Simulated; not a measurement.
## ¹⁰⁵Pd nuclear quadrupole resonance in GePd under strain

Cell: a COD entry, relaxed with PBE at fixed cell and then changed (z compressed by 2 %, ions relaxed).

```
CELL_PARAMETERS angstrom
5.78200 0.00000 0.00000
0.00000 3.48100 0.00000
0.00000 0.00000 6.13382
ATOMIC_POSITIONS crystal
Ge 0.81784 0.75000 0.57736
Ge 0.18216 0.25000 0.42264
Ge 0.68216 0.25000 0.07736
Ge 0.31784 0.75000 0.92264
Pd 0.99221 0.75000 0.18776
Pd 0.00779 0.25000 0.81224
Pd 0.50779 0.25000 0.68776
Pd 0.49221 0.75000 0.31224
```

Sites (sets of like atoms) are named by element and the number of their first atom in this list.

All values are calculated (DFT, PBE, plane waves and PAW, scalar-relativistic, 420 eV cutoff, Γ-centred 8×13×8 k-points, Fermi–Dirac smearing 0.05 eV), not measured.

¹⁰⁵Pd: I = 5/2, Q = 660.0 mb (year-2017 value). Static lattice, zero field.

(1) Predict the zero-field ¹⁰⁵Pd lines of each site.

## Answers

(1) For I = 5/2 and η = 0 the lines are 3|C_Q|/20 and twice that; η pulls their ratio below 2.

```
site       atoms  V_zz (10²¹ V/m²)  C_Q (MHz)     η  line frequencies (MHz)
  Pd  5, 6, 7, 8             -2.38      -37.9  0.57              7.40, 10.8
```

The run finds no gap above 0.1 eV (a metal, or nearly one), so the gradients can move by 10 % or more with the k-mesh. Without spin–orbit coupling (the program notes it for Pd) the gradients can shift by some per cent, and by up to a factor of two, as the program warns. With these PAW files V_zz is typically within 2 to 3 % of all-electron values, but misses above 10 % occur on Pd. At this changed cell the PBE pressure is 11 GPa.

The run behind this (8 atoms in its input) took 3.3 min of wall time on one thread of Intel Xeon Platinum 8488C (Sapphire Rapids), with a peak memory of 1.5 GiB. Command: `dft run input.yaml --threads 1 --pin off --max-ram 3072MiB --backend cpu --events-out ev --progress --plain --runs-dir out`. The host was shared with other jobs. The program was a development build.
